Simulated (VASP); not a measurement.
# NbSi (Fm-3m) in VASP: a series of runs

One crystal, NbSi, is run at these levels: PBE; tasks: single point, relaxation of cell and atoms.

Program: VASP 6.6.1. These are calculated values, not measurements. Logs are shortened: lines on timing, memory, paths and dates and some standing lists are left out, and cuts for length are marked.

## Step 1: The cell of the first run

The structure is cubic, space group Fm-3m (No. 225). The conventional cell has a = 5.148 Å, b = 5.148 Å, c = 5.148 Å, α = 90.00°, β = 90.00°, γ = 90.00°. Nb (site symmetry m-3m) is surrounded by 6 Si at 2.57 Å. Si (site symmetry m-3m) is surrounded by 6 Nb at 2.57 Å.

The cell was built by a generator and needn't be a form met in nature.

## Step 2: Single point, PBE (species swapped into the YP type (Fm-3m, No. 225))

Input file INCAR:

```
SYSTEM = NbSi
PREC = Accurate
ENCUT = 520
EDIFF = 1E-7
ISMEAR = 0
SIGMA = 0.1
LREAL = .False.
LASPH = .True.
NELM = 100
ALGO = Normal
ISIF = 2
LWAVE = .False.
LCHARG = .True.
GGA = PE
LELF = .True.
LVHAR = .True.
NBANDS = 16
```

Input file KPOINTS:

```
regular mesh
0
Gamma
  18 18 18
  0 0 0
```

Input file POSCAR:

```
NbSi
1.0
    0.0000000000      2.5738289900      2.5738289900
    2.5738289900      0.0000000000      2.5738289900
    2.5738289900      2.5738289900      0.0000000000
Nb Si
1 1
Direct
    0.0000000000      0.0000000000      0.0000000000
    0.5000000000      0.5000000000      0.5000000000
```

Potentials or basis: VASP PAW PBE potentials, release 64 (Nb_sv, Si).

On the command line:

```sh
$ cat potpaw_PBE.64/Nb_sv/POTCAR potpaw_PBE.64/Si/POTCAR > POTCAR
$ mpirun -np 1 vasp_std > vasp.out
```

OUTCAR:

```text
SYSTEM = NbSi
   PREC = Accurate
   ENCUT = 520
   EDIFF = 1E-7
   ISMEAR = 0
   LREAL = .False.
   LASPH = .True.
   NELM = 100
   ISIF = 2
   GGA = PE

 ion  position               nearest neighbor table
   1  0.000  0.000  0.000-   2 2.57   2 2.57   2 2.57   2 2.57   2 2.57   2 2.57
   2  0.500  0.500  0.500-   1 2.57   1 2.57   1 2.57   1 2.57   1 2.57   1 2.57

  LATTYP: Found a face centered cubic cell.
 ALAT       =     5.1476579800

  Lattice vectors:

 A1 = (   0.0000000000,   2.5738289900,   2.5738289900)
 A2 = (   2.5738289900,   0.0000000000,   2.5738289900)
 A3 = (   2.5738289900,   2.5738289900,   0.0000000000)

Analysis of symmetry for initial positions (statically):
=====================================================================
 Subroutine PRICEL returns:
 Original cell was already a primitive cell.

 Routine SETGRP: Setting up the symmetry group for a
 face centered cubic supercell.

 Subroutine GETGRP returns: Found 48 space group operations
 (whereof 48 operations were pure point group operations)
 out of a pool of 48 trial point group operations.

The static configuration has the point symmetry O_h .

Analysis of symmetry for dynamics (positions and initial velocities):
=====================================================================
 Subroutine PRICEL returns:
 Original cell was already a primitive cell.

 Routine SETGRP: Setting up the symmetry group for a
 face centered cubic supercell.

 Subroutine GETGRP returns: Found 48 space group operations
 (whereof 48 operations were pure point group operations)
 out of a pool of 48 trial point group operations.

The dynamic configuration has the point symmetry O_h .

 Subroutine INISYM returns: Found 48 space group operations
 (whereof 48 operations are pure point group operations),
 and found     1 'primitive' translations

----------------------------------------------------------------------------------------

                                     Primitive cell

  volume of cell :      34.1012

  direct lattice vectors                    reciprocal lattice vectors
     0.000000000  2.573828990  2.573828990    -0.194263101  0.194263101  0.194263101
     2.573828990  0.000000000  2.573828990     0.194263101 -0.194263101  0.194263101
     2.573828990  2.573828990  0.000000000     0.194263101  0.194263101 -0.194263101

  length of vectors
     3.639943865  3.639943865  3.639943865     0.336473560  0.336473560  0.336473560

  position of ions in fractional coordinates (direct lattice)
     0.000000000  0.000000000  0.000000000
     0.500000000  0.500000000  0.500000000

  ion indices of the primitive-cell ions
   primitive index   ion index
[... 78 lines left out ...]
   IBRION =     -1    ionic relax: 0-MD 1-quasi-New 2-CG
   NFREE  =      0    steps in history (QN), initial steepest desc. (CG)
   ISIF   =      2    stress and relaxation
   ISYM   =      2    0-nonsym 1-usesym 2-fastsym
   POTIM  = 0.5000    time-step for ionic-motion
   TEBEG  =    0.0;   TEEND  =   0.0 temperature during run
   PSTRESS=    0.0 pullay stress
   NELECT =      17.0000    total number of electrons
   NUPDOWN=      -1.0000    fix difference up-down
   EMIN   =  10.00;   EMAX   =-10.00  energy-range for DOS
   EFERMI =   0.00;   METHOD = LEGACY
   ISMEAR =     0;   SIGMA  =   0.10  broadening in eV -4-tet -1-fermi 0-gaus
   EFERMI_NEDOS =   21; number of points for ismear=-14 and -15
   IALGO  =     38    algorithm
   IMIX   =      4    mixing-type and parameters
     AMIX     =   0.40;   BMIX     =  1.00
     AMIX_MAG =   1.60;   BMIX_MAG =  1.00
  volume/ion in A,a.u.               =      17.05       115.06
  Fermi-wavevector in a.u.,A,eV,Ry     =   1.298080  2.453015 22.925975  1.685012
  Thomas-Fermi vector in A             =   2.429431
   LORBIT       =      0    0 simple, 1 ext, 2 COOP (PROOUT), +10 PAW based schemes
   GGA     = PE    functional components
   LHFCALC =     F    Hartree Fock is set to
   AEXX    =    0.0000 exact exchange contribution
   IVDW    =     0    specifies the selected vdW correction
   LEPSILON=     F    determine dielectric tensor
   LRPA    =     F    only Hartree local field effects (RPA)
 non-spin polarized calculation
 Gauss-broadening in eV      SIGMA  =   0.10
  energy-cutoff  :      520.00
  volume of cell :       34.10
 maximum number of plane-waves:       941
   NGX = 13   NGY = 13   NGZ = 13

 number of electron      17.0000002 magnetization

 Free energy of the ion-electron system (eV)
  ---------------------------------------------------
  ext. energy  EPLUGINS =         0.00000000
  ---------------------------------------------------
  free energy    TOTEN  =       -16.09586839 eV

  energy without entropy =      -16.08757901  energy(sigma->0) =      -16.09172370

 E-fermi :  10.2852     XC(G=0): -11.5915

 val. band max:       10.2820897437   @ k =   0.2778   0.0000   0.0000
 cond. band min:      10.2889579476   @ k =  -0.2778   0.1111   0.0000
 fundamental gap:      0.0068682040
 Fermi energy:        10.2851549963

 k-point     1 :       0.0000    0.0000    0.0000
  band No.  band energies     occupation
      1     -45.0226      2.00000
      2     -21.0405      2.00000
      3     -21.0405      2.00000
      4     -21.0405      2.00000
      5      -0.4125      2.00000
      6       9.0156      2.00000
[... 433 lines left out ...]
      3     -21.0599      2.00000
      4     -21.0508      2.00000
      5       0.6930      2.00000
      6       7.2254      2.00000
[... 8 lines left out ...]
     15      20.2544      0.00000
     16      21.1448      0.00000

 [... further k-points ...]

------------------------ aborting loop because EDIFF is reached ----------------------------------------

  FORCE on cell =-STRESS in cart. coord.  units (eV):
  Direction    XX          YY          ZZ          XY          YZ          ZX
  --------------------------------------------------------------------------------------
  -------------------------------------------------------------------------------------
  Total       -0.0395264     -0.0395264     -0.0395264      0.0000000      0.0000000      0.0000000
  in kB       -1.8570738     -1.8570738     -1.8570738      0.0000000      0.0000000      0.0000000
  external PRESSURE =      -1.8570738 kB  Pullay stress =       0.0000000 kB

 VOLUME and BASIS-vectors are now :
 -----------------------------------------------------------------------------
  energy-cutoff  :      520.00
  volume of cell :       34.10
      direct lattice vectors                 reciprocal lattice vectors
     0.000000000  2.573828990  2.573828990    -0.194263101  0.194263101  0.194263101
     2.573828990  0.000000000  2.573828990     0.194263101 -0.194263101  0.194263101
     2.573828990  2.573828990  0.000000000     0.194263101  0.194263101 -0.194263101

 POSITION                                       TOTAL-FORCE (eV/Angst)
 -----------------------------------------------------------------------------------
      0.00000      0.00000      0.00000         0.000000      0.000000      0.000000
      2.57383      2.57383      2.57383        -0.000000     -0.000000     -0.000000
 -----------------------------------------------------------------------------------
    total drift:                               -0.000000      0.000000      0.000000

  FREE ENERGIE OF THE ION-ELECTRON SYSTEM (eV)
  ---------------------------------------------------
  free  energy   TOTEN  =       -16.0958683852 eV

  energy  without entropy=      -16.0875790054  energy(sigma->0) =      -16.09172370
```

OSZICAR:

```text
N       E                     dE             d eps       ncg     rms          rms(c)
DAV:   1     0.122668915498E+03    0.12267E+03   -0.82716E+03  6248   0.996E+02
DAV:   2    -0.119806418952E+02   -0.13465E+03   -0.12802E+03  7688   0.336E+02
DAV:   3    -0.171963510867E+02   -0.52157E+01   -0.50974E+01 10200   0.547E+01
DAV:   4    -0.173644179483E+02   -0.16807E+00   -0.16791E+00  7768   0.909E+00
DAV:   5    -0.173706978745E+02   -0.62799E-02   -0.62791E-02 10208   0.170E+00    0.861E+00
DAV:   6    -0.160896222584E+02    0.12811E+01   -0.31903E+00 10368   0.160E+01    0.261E+00
DAV:   7    -0.160955502572E+02   -0.59280E-02   -0.13140E-01  7032   0.308E+00    0.163E+00
DAV:   8    -0.160958420293E+02   -0.29177E-03   -0.20270E-02 11168   0.980E-01    0.338E-01
DAV:   9    -0.160958153984E+02    0.26631E-04   -0.90268E-04  7912   0.201E-01    0.143E-01
DAV:  10    -0.160958729136E+02   -0.57515E-04   -0.18266E-04  7600   0.146E-01    0.155E-02
DAV:  11    -0.160958696664E+02    0.32472E-05   -0.74670E-06  9552   0.310E-02    0.848E-03
DAV:  12    -0.160958682414E+02    0.14250E-05   -0.84313E-07  8376   0.114E-02    0.291E-03
DAV:  13    -0.160958683890E+02   -0.14756E-06   -0.33462E-08  4816   0.176E-03    0.110E-03
DAV:  14    -0.160958683852E+02    0.38194E-08   -0.70641E-09  4296   0.911E-04
   1 F= -.16095868E+02 E0= -.16091724E+02  d E =-.828938E-02
```

Wall time 62 s (1 thread of Intel Xeon Platinum 8488C (Sapphire Rapids), shared host); peak memory 0.23 GiB.

What came out:

- Free energy: -16.0959 eV
- Pressure: -0.2 GPa
- Band gap on the k mesh: none (metal or under the smearing width)

## Step 3: Relaxation of cell and atoms, PBE (species swapped into the YP type (Fm-3m, No. 225))

Input file INCAR:

```
ALGO = Fast
EDIFF = 1E-6
EDIFFG = -0.01
ENCUT = 600
GGA = PE
IBRION = 2
ISIF = 3
ISMEAR = 0
LASPH = True
LCHARG = False
LREAL = False
LWAVE = False
NELM = 100
NSW = 100
PREC = Accurate
SIGMA = 0.1
```

Input file KPOINTS:

```
k-points
0
Gamma
  18 18 18
```

Input file POSCAR:

```
NbSi
1.0
    0.0000000000      2.5760902383      2.5760902383
    2.5760902383      0.0000000000      2.5760902383
    2.5760902383      2.5760902383      0.0000000000
Nb Si
1 1
Direct
    0.0000000000      0.0000000000      0.0000000000
    0.5000000000      0.5000000000      0.5000000000
```

Potentials or basis: VASP PAW PBE potentials, release 64 (Nb_sv, Si).

On the command line:

```sh
$ cat potpaw_PBE.64/Nb_sv/POTCAR potpaw_PBE.64/Si/POTCAR > POTCAR
$ mpirun -np 1 vasp_std > vasp.out
```

Wall time 4 min (1 thread of Intel Xeon Platinum 8488C (Sapphire Rapids), shared host); peak memory 0.26 GiB.

The run converged. Its results:

* Free energy: -16.0958 eV
* Relaxed volume: 17.03 Å³/atom
* Relaxed cell: a = 3.639 Å, b = 3.639 Å, c = 3.639 Å, α = 60.00°, β = 60.00°, γ = 60.00°
* Space group after relaxing (to 0.05 Å): Fm-3m (No. 225)
* Energy gained by relaxing: 0.1 meV/atom
* Ionic steps: 3
* Pressure after relaxing: 0.0 GPa
* Band gap on the k mesh: none (metal or under the smearing width)

The path:
| step | energy change (eV) | largest force (eV/Å) | pressure (GPa) | volume (Å³) |
| --- | --- | --- | --- | --- |
| 1 | 0.0000 | 0.0000 | -0.57 | 34.19 |
| 2 | 0.0002 | 0.0000 | 0.74 | 33.89 |
| 3 | -0.0002 | 0.0000 | 0.04 | 34.06 |

Final structure:
```yaml
crystal:
  lattice:
    - [0.00000, 2.57284, 2.57284]
    - [2.57284, 0.00000, 2.57284]
    - [2.57284, 2.57284, 0.00000]
  atoms:
    - { symbol: Nb, position: [0.00000, 0.00000, 0.00000] }
    - { symbol: Si, position: [0.50000, 0.50000, 0.50000] }
```

Levels at points of the mesh, in eV from the Fermi level:
| k point | band 6 | band 7 | band 8 | band 9 | band 10 | band 11 |
| --- | --- | --- | --- | --- | --- | --- |
| (0.00, 0.00, 0.00) | -1.27 | -1.27 | -1.27 | -0.74 | -0.74 | 2.39 |
| (0.50, 0.00, 0.00) | -5.95 | -3.22 | -3.22 | 1.27 | 1.27 | 2.49 |
| (0.50, 0.50, 0.00) | -3.53 | -3.20 | 0.01 | 0.01 | 0.33 | 1.94 |

## Step 4: Single point, PBE (species swapped into the YP type (Fm-3m, No. 225))

Input file INCAR:

```
SYSTEM = NbSi
PREC = Accurate
ENCUT = 520
EDIFF = 1E-6
ISMEAR = 0
SIGMA = 0.1
LREAL = .FALSE.
LASPH = .TRUE.
NELM = 100
ALGO = Fast
ISIF = 2
LWAVE = .FALSE.
LCHARG = .FALSE.
GGA = PE
NBANDS = 16
```

Input file KPOINTS:

```
regular mesh
0
G
  6 6 6
  0 0 0
```

Input file POSCAR:

```
NbSi
1.0
    0.0000000000      2.5420697700      2.5420697700
    2.5420697700      0.0000000000      2.5420697700
    2.5420697700      2.5420697700      0.0000000000
Nb Si
1 1
Direct
    0.0000000000      0.0000000000      0.0000000000
    0.5000000000      0.5000000000      0.5000000000
```

On the command line:

```sh
$ cat potpaw_PBE.64/Nb_sv/POTCAR potpaw_PBE.64/Si/POTCAR > POTCAR
$ mpirun -np 1 vasp_std > vasp.out
```

It took 12 s on 1 thread of Intel Xeon Platinum 8488C (Sapphire Rapids), shared host; peak memory 0.15 GiB.

It converged, with:

- Free energy: -16.0914 eV
- Pressure: 6.1 GPa
- Band gap on the k mesh: none (metal or under the smearing width)

Levels at points of the mesh, in eV from the Fermi level:
```tsv
k point	band 5	band 6	band 7	band 8	band 9	band 10	band 11	band 12
(0.00, 0.00, 0.00)	-10.95	-1.45	-1.45	-1.45	-0.87	-0.87	2.44	2.44
(0.50, 0.00, 0.00)	-7.33	-6.19	-3.41	-3.41	1.24	1.24	2.56	4.31
(0.50, 0.50, 0.00)	-8.65	-3.64	-3.47	0.00	0.00	0.25	1.94	1.94
```

## Step 5: Overview

```csv
task,cell,k mesh,cutoff (eV),gap on the mesh (eV),pressure (GPa)
single point,"species swapped into the YP type (Fm-3m, No. 225)",18 × 18 × 18,520,none,-0.2
relaxation of cell and atoms,"relaxed from: species swapped into the YP type (Fm-3m, No. 225)",18 × 18 × 18,600,none,0.0
single point,"species swapped into the YP type (Fm-3m, No. 225)",6 × 6 × 6,520,none,6.1
```

Alike in all rows: level PBE; potentials or basis VASP PAW PBE potentials, release 64 (Nb_sv, Si); no spin polarisation; smearing gaussian 0.1 eV.

Absolute energies hang on the potentials; compare differences alone.
